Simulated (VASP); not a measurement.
# SnO₂: Mössbauer parameters, by functional and GGA

SnO₂, R-3m (no. 166), 3 atoms in the cell.

| Functional | GGA | LASPH | Quadrupole splitting of Sn (mm/s) | Time (s) |
|---|---|---|---|---|
| PBE | PE | True | -1.036 | 52 |
| PBEsol | PS | True | -1.041 | 45 |
| RPBE | RP | True | -1.042 | 43 |
| r2SCAN | default | True | -1.016 | 239 |
| SCAN | default | True | -1.032 | 303 |
| TPSS | default | True | -0.995 | 267 |
| PBE | PE | False | -1.037 | 48 |

## Input of the first row

INCAR:
```
GGA = PE
PREC = Accurate
ENCUT = 600
EDIFF = 1E-7
LREAL = False
LASPH = True
ALGO = Normal
NELM = 120
LWAVE = False
LCHARG = False
ISMEAR = 0
SIGMA = 0.02
KPAR = 2
LEFG = True
QUAD_EFG = -132 -25.58
```

KPOINTS:
```
k-points
0
Gamma
  9 9 9
```

POSCAR:
```
SnO2
1.0
    1.6170930752      0.9336291223      4.8005925840
   -1.6170930752      0.9336291223      4.8005925840
    0.0000000000     -1.8672582446      4.8005925840
Sn O
1 2
Direct
    0.5000000000      0.5000000000      0.5000000000
    0.7628300000      0.7628300000      0.7628300000
    0.2371700000      0.2371700000      0.2371700000
```

Commands:
```
cat potpaw_PBE.64/Sn_d/POTCAR potpaw_PBE.64/O/POTCAR > POTCAR
mpirun -np 2 vasp_std > vasp.out
```

Changes of the last row against the first:
```
- LASPH = True
+ LASPH = False
```

VASP 6.6.1 took 52 s on 2 cores (Intel Xeon 6975P-C (Granite Rapids)), a shared host.
